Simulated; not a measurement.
This Ga₂O₃ structure is the end of a relaxation. The cell was found from a structure generator's guess, not taken from experiment.

Method: DFT PBE, scalar-relativistic, plane waves, PAW. Cutoff 420 eV, Γ-centred mesh, Gaussian smearing, no spin polarisation.

```xyz
5
Lattice="-1.5817 5.0003 2.3739 1.5817 -5.0003 2.3739 1.5817 5.0003 -2.3739" Properties=species:S:1:pos:R:3 pbc="T T T"
Ga    0.0000    6.6399    0.0086
Ga    0.0000    3.3606    0.0086
O     0.0000    2.1097    3.3063
O     1.5817    2.8905    0.9324
O     1.5817    0.0000    1.6789
```

Energies over the elements count from the elements' standard structures at the same level (O₂ as a molecule), with no fitted energy shifts.

**Question.** Find its symmetry and describe it.

**Answer.** Imm2 (No. 44). Conventional cell: a = 3.163 Å, b = 10.001 Å, c = 4.748 Å. Ga has 4 O at 1.78–1.92 Å; O on a site of symmetry m is surrounded by 3 Ga at 1.89–1.92 Å; around O on a site of symmetry mm2 lie 2 Ga at 1.78 Å.

**Question.** How far does it lie from the elements in energy?

**Answer.** −1.747 eV/atom. It lies below the elements, which doesn't yet make it stable against other compounds or structures.

**Question.** Is it a metal?

**Answer.** No, the gap on the 10×10×10 mesh is 1.62 eV.

**Question.** From what recipe could a structure generator have reached it?

**Answer.** One such recipe: ordered vacancies on the cation sites of zinc blende (Imm2, No. 44). Other recipes can lead to the same cell.

The last run used a 10×10×10 mesh for its 5-atom cell and Gaussian smearing of 0.02 eV. Kohn–Sham gaps at this level usually fall short of measured ones. Symmetry constrained the relaxation, so the result can be a saddle point.

Wall-clock times with 5 atoms in the input, where recorded: PBE single point, 5.5 s; PBE cell relaxation (2 runs), 56 s to 3.1 min each. They ran on one thread of Intel Xeon Platinum 8488C (Sapphire Rapids). Launch command: `dft run input.yaml --threads 1 --pin off --max-ram 2560MiB --backend cpu --events-out ev --progress --plain --runs-dir out`. This isn't a like-for-like benchmark. The hosts were shared, so the times are rough. The program was a development build.
